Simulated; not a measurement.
The elements of this relaxed trial crystal are hidden behind letters.

```
lattice vectors (Å)
   4.6755    0.0000    0.0000
  -2.3377    4.0491    0.0000
   0.0000    0.0000    7.0376
fractional positions
X 0.3333 0.6667 0.6600
X 0.6667 0.3333 0.3400
X 0.0000 0.0000 0.0000
Z 0.6667 0.3333 0.7705
Z 0.3333 0.6667 0.2295
```

All numbers below come from DFT PBE, scalar-relativistic, plane waves, PAW. Settings of the last relaxation (5-atom cell): 420 eV, 6×6×4 k points, Gaussian smearing of 0.02 eV, no spin polarisation.

```
Space group                              : P-3m1 (No. 164)
Conventional cell                        : a = 4.675 Å, c = 7.038 Å
Volume per atom                          : 26.65 Å³
Density                                  : 2.27 g/cm³
Energy over the elements                 : −1.141 eV/atom
Gap on the 6×6×4 mesh of the 5-atom cell : 1.39 eV
```

Energies are uncorrected and count from the elements' standard states at the same level.

Question: X is an s-block element of period 4 and Z is a p-block element of period 3. Which elements are they?

Answer: X = Ca, Z = P, so the formula is Ca3P2, here in the anti-La2O3 (A sesquioxide) type. Density times volume gives a mean mass of 2.27 × 26.65/1.6605 = 36.4 u per atom, and this set has 36.4 u. Among the elements that the hints allow, noble gases aside, only these give it. Ca on a site of symmetry 3m is surrounded by 3 P at 2.81 Å, 1 P at 3.03 Å and 6 Ca at 3.52–3.61 Å; Ca on a site of symmetry -3m has 6 P at 3.15 Å and 6 Ca at 3.61 Å; around P lie 3 Ca at 2.81 Å and 4 Ca at 3.03–3.15 Å.

Kohn–Sham gaps at this level usually fall short of measured ones. A later test with randomly moved atoms came back to the same energy, though modes that don't fit the test's cell weren't probed.

Of two of the runs behind this (PBE cell relaxation; inputs of 5 atoms), the shorter needed 5.4 s of wall time and the longer 13 s, on one thread of Intel Xeon 6975P-C (Granite Rapids). Launch command: `dft run input.yaml --threads 1 --pin off --max-ram 2560MiB --backend cpu --events-out ev --progress --plain --runs-dir out`. The hosts were shared, so the times are rough. The program was a development build.
